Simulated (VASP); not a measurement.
FeS2:

```xyz
3
Lattice="0.0000 2.9181 2.9181 2.9181 0.0000 2.9181 2.9181 2.9181 0.0000" Properties=species:S:1:pos:R:3 pbc="T T T"
Fe    0.0000    0.0000    0.0000
S     1.4590    1.4590    1.4590
S     4.3771    4.3771    4.3771
```

Measurements of this composition are mostly on another form, of space group No. 58.

Program: VASP 6.6.1. Alike in all runs: task single point; level PBEsol; potentials or basis VASP PAW PBE potentials, release 64 (Fe, S); cell as given; k mesh 6 × 6 × 6; cutoff (eV) 520; smearing gaussian 0.05 eV. Hardware: 1 thread of AMD EPYC 7571 (shared host).

**Question.** Order these runs on this cell by their wall time, lowest first.
A. spin collinear, random start
B. spin non-collinear, random start
C. spin off

**Answer.** C (34 s), A (140 s), B (850 s).
